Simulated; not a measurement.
ZnF2 (fluorite), relaxed with r2SCAN, was run in a PAW code under altered settings. All numbers are computed, without spin polarisation but where a row says otherwise.

```
Zn F
1.0
     0.00000    2.49265    2.49265
     2.49265    0.00000    2.49265
     2.49265    2.49265    0.00000
Zn F
1 2
Direct
  0.00000 0.00000 0.00000
  0.25000 0.25000 0.25000
  0.75000 0.75000 0.75000
```

The base run's other keys:
```yaml
kpoints:
  mp_grid: { grid: [4, 4, 4] }
hamiltonian:
  xc: hse06
scf:
  occupations: { method: fixed }
  n_extra_bands: 4
```

It takes 12 iterations with 609 plane waves at 420 eV and 8 k points, and leaves a mean stress of +2.29 GPa. The gap over this mesh is 5.912 eV.

Outcomes, with energy and stress as changes against the base:
```csv
setting,outcome,ΔF (meV/atom),Δ mean stress (GPa),gap on the mesh (eV),iterations
"PBE hybrid, exx coeff 0.05, omega 0.3 1/Å",converged,–,+3.9,3.965,10
"PBE hybrid, exx coeff 0.2, unscreened",converged,–,+0.7,6.026,12
scf.exx.max_outer_iter: 1,refused,–,–,–,–
"PBE hybrid, exx coeff 1.5, omega 0.1 1/Å",refused,–,–,–,–
scf.occupations: cold 0.5,converged,0.0,0.0,5.912,12
basis.ecutwfc: 350,"converged, warned",+61,+0.1,5.912,14
```
A dash marks a value that wasn't obtained or can't be compared. Stress is positive in compression.

- PBE hybrid, exx coeff 0.05, omega 0.3 1/Å. That is 5 % exact exchange, screened with ω = 0.3 1/Å, against HSE06's 25 % screened at 0.208 1/Å. The mean stress moves by +3.9 GPa and the gap on the mesh by -1.947 eV (to 3.965). Totals of different functionals aren't comparable.
- PBE hybrid, exx coeff 0.2, unscreened. That is 20 % exact exchange, at all ranges, against HSE06's 25 % screened at 0.208 1/Å. The mean stress moves by +0.7 GPa and the gap on the mesh by +0.113 eV (to 6.026). Totals of different functionals aren't comparable.
- scf.exx.max_outer_iter: 1. It is rejected at once. Error: invalid value for `scf.exx.max_outer_iter`: an exchange loop that starts behind the semilocal warm-up accepts no state before cycle 2, and this deck runs one: type 2 or more, or drop the key
- PBE hybrid, exx coeff 1.5, omega 0.1 1/Å. The input is refused before any iteration. Error: invalid value for `hamiltonian.xc.exx.coeff`: must be finite and in (0, 1]; got 1.5
- basis.ecutwfc: 350. 459 plane waves in place of 609. The free energy moves by +61 meV an atom, the mean stress by +0.1 GPa and the gap on the mesh by 0.000 eV (to 5.912). The basis is too small: these are errors of the cutoff. Warned: cutoff below recommended.

Within 1 meV an atom, 0.1 GPa and 0.005 eV of the base stay: scf.occupations: cold 0.5.

The stress of a hybrid is loosely converged in these runs.

The meshes of the hybrids are coarse, so their gaps aren't converged to the digits shown.
